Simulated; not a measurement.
Computed with DFT PBE, scalar-relativistic, plane waves, PAW. Settings: cutoff 420 eV, Γ-centred meshes spaced at most about 0.3 Å⁻¹, and about 0.25 Å⁻¹ or finer for metals (2π included), Gaussian smearing. No spin polarisation.

These are static total energies at zero pressure.

Question: Order these relaxed structures of Zr₂AlN₃ by energy, lowest first, with the energy over the lowest of them.
A.

```
CELL_PARAMETERS angstrom
2.84599 1.64313 2.76831
-2.84599 1.64313 2.76831
0.00000 -3.28626 2.76831
ATOMIC_POSITIONS crystal
Zr 0.82098 0.82098 0.82098
Zr 0.17902 0.17902 0.17902
Al 0.50000 0.50000 0.50000
N 0.50000 0.00000 0.50000
N 0.50000 0.50000 0.00000
N 0.00000 0.50000 0.50000
```

B.

```
CELL_PARAMETERS angstrom
3.09361 0.00000 0.00000
-1.54681 2.67915 0.00000
0.00000 0.00000 16.23086
ATOMIC_POSITIONS crystal
Zr 0.33333 0.66667 0.08383
Zr 0.33333 0.66667 0.41617
Zr 0.66667 0.33333 0.58383
Zr 0.66667 0.33333 0.91617
Al 0.33333 0.66667 0.75000
Al 0.66667 0.33333 0.25000
N 0.00000 0.00000 0.00000
N 0.00000 0.00000 0.32649
N 0.00000 0.00000 0.67351
N 0.00000 0.00000 0.17351
N 0.00000 0.00000 0.50000
N 0.00000 0.00000 0.82649
```

C.

```
CELL_PARAMETERS angstrom
3.38863 0.00000 0.00000
-1.69431 2.93464 0.00000
0.00000 0.00000 8.37225
ATOMIC_POSITIONS crystal
Zr 0.33333 0.66667 0.01251
Zr 0.66667 0.33333 0.66096
Al 0.00000 0.00000 0.32851
N 0.66667 0.33333 0.91424
N 0.00000 0.00000 0.56010
N 0.33333 0.66667 0.27367
```

Answer: B (0 meV/atom), C (28 meV/atom), A (692 meV/atom). Forms: B P6_3/mmc; C P3m1; A R-3m. Counting N atoms around Al and Zr (those within 1.25 times the shortest such distance or 1.15 times the sum of covalent radii, 1.27 where that leaves under three): B has Zr 6, Al 6; C has Zr 4, Al 4; A has Zr 3, Al 6. All come from invented guesses. The lowest form computed isn't among them: it has Zr and Al ordered on rock salt sites, space group P-3m1 (No. 164), 11.0 Å³/atom and lies 175 meV/atom below the best shown.

The k mesh leaves some 4 meV/atom of noise in the energy of each metallic cell. Cells relaxed within their symmetry can be saddle points. Some candidate types were left out of the draw beforehand, so a known form may be missing.
